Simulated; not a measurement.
Computed with DFT PBE, scalar-relativistic, plane waves, PAW. All cells share a 420 eV cutoff and Γ-centred k meshes spaced at most about 0.3 Å⁻¹ (about 0.25 or finer for metals, 2π included). No spin polarisation.

These are static total energies at zero pressure.

Compare these two cells of GaAs5, each relaxed at this level.

A.

```
CELL_PARAMETERS angstrom
5.18471 0.00000 0.00000
-2.59236 4.49009 0.00000
0.00000 0.00000 5.15565
ATOMIC_POSITIONS crystal
Ga 0.00000 0.00000 0.50000
As 0.00000 0.71387 0.00000
As 0.33333 0.66667 0.50000
As 0.71387 0.00000 0.00000
As 0.66667 0.33333 0.50000
As 0.28613 0.28613 0.00000
```

B.

```
CELL_PARAMETERS angstrom
5.44201 0.00000 0.00000
-2.72101 4.71292 0.00000
0.00000 0.00000 5.06081
ATOMIC_POSITIONS crystal
Ga 0.00000 0.00000 0.00000
As 0.33333 0.66667 0.00000
As 0.66667 0.33333 0.00000
As 0.50000 0.00000 0.50000
As 0.50000 0.50000 0.50000
As 0.00000 0.50000 0.50000
```

Question: Which form is favoured at zero pressure, and by what margin per atom?

Answer: A is lower, by 82 meV/atom. A has Ga and As ordered on hcp sites, space group P-62m (No. 189), 20.0 Å³/atom and no gap on its mesh; B has the CaCu5 type, space group P6/mmm (No. 191), 21.6 Å³/atom and no gap. Counting As atoms around Ga (those within 1.25 times the shortest such distance or 1.15 times the sum of covalent radii; a plus sign parts nearer from farther groups; the shortest distance is added where it is long for a bond), A has Ga 12 from 3.0 Å and B has Ga 6+12 from 3.1 Å. A holds As–As units of three or more atoms (shortest 2.57 Å); in B the shortest As–As distance is 2.72 Å, near bonding range too. The denser one is the lower, and pressure would at first widen the difference. Even the lower one lies +0.36 eV/atom against the reference forms of the elements (uncorrected), so neither is stable at this level. In A, Ga has 12 As at 2.97–2.99 Å; As on a site of symmetry m2m is surrounded by 2 As at 2.57 Å, 2 Ga at 2.97 Å and 8 As at 3.18–3.23 Å; around As on a site of symmetry -6 lie 3 As at 2.99 Å, 3 Ga at 2.99 Å and 6 As at 3.18 Å. In B, Ga has 6 As at 3.14 Å and 12 As at 3.72 Å; As on a site of symmetry -6m2 is surrounded by 9 As at 2.98–3.14 Å and 3 Ga at 3.14 Å; As on a site of symmetry mmm has 4 As at 2.72 Å and 4 As at 2.98 Å. Both come from invented guesses. The lowest form computed isn't among them: it has space group P6/mmm (No. 191), 20.7 Å³/atom and lies 63 meV/atom below the best shown.

Cells relaxed within their symmetry can be saddle points. Some candidate types were left out of the draw beforehand, so a known form may be missing.
